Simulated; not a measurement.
**Two states of Ba$_{2}$CuTeO$_{6}$**

```
Ba Cu Te O
1.0
     5.79623    0.00000    0.00000
    -3.01342   -4.95314    0.00000
     0.00000    0.00000   12.57650
Ba Cu Te O
2 1 1 6
Direct
  0.26576 0.73335 0.05521
  0.99950 0.07525 0.24602
  0.31194 0.76705 0.32431
  0.60575 0.41752 0.14435
  0.35649 0.27149 0.04062
  0.80345 0.22136 0.03352
  0.94178 0.55824 0.21568
  0.54216 0.62208 0.21918
  0.49276 0.09516 0.23545
  0.83738 0.76619 0.04153
```

Single point with PBE. Cutoff 420 eV, PAW datasets, 4×4×1 (shifted by 0.5, 0.5, 0 steps) k mesh, fermi-dirac filling (width 0.1 eV).

State A: no moments (no spin polarisation). State B: O6 up (collinear spin).

**Question.** Compare the two self-consistent states.

**Answer.** State B is lower by 16.4 meV an atom at zero smearing; in free energy at this smearing B lies -12.5 meV an atom from A.

```
state  free energy (meV/atom)  largest moment in a small sphere (μB)  net moment (μB/cell)           gap on mesh (eV)  pressure (GPa)  largest force (eV/Å)
    A                    12.5                                   0.00                  0.00                      metal             2.2                 11.63
    B                     0.0                                   0.68                  1.01  0.04 (under the smearing)             2.3                 11.41
```

Origin: a slab in vacuum, so it need not be a known compound. Caveats: the exchange-correlation potential is rough where the density is thin; the k mesh is coarse if the cell is a metal; atoms or cell far from equilibrium; stress is the mean over slab and vacuum; odd electron count without spin polarisation, so a magnetic state may lie lower.

Timing: of two timed runs behind this (inputs of 10 atoms), the shorter needed 12 s of wall time and the longer 41 s, on 2 threads (processor not recorded). The program was a development build.
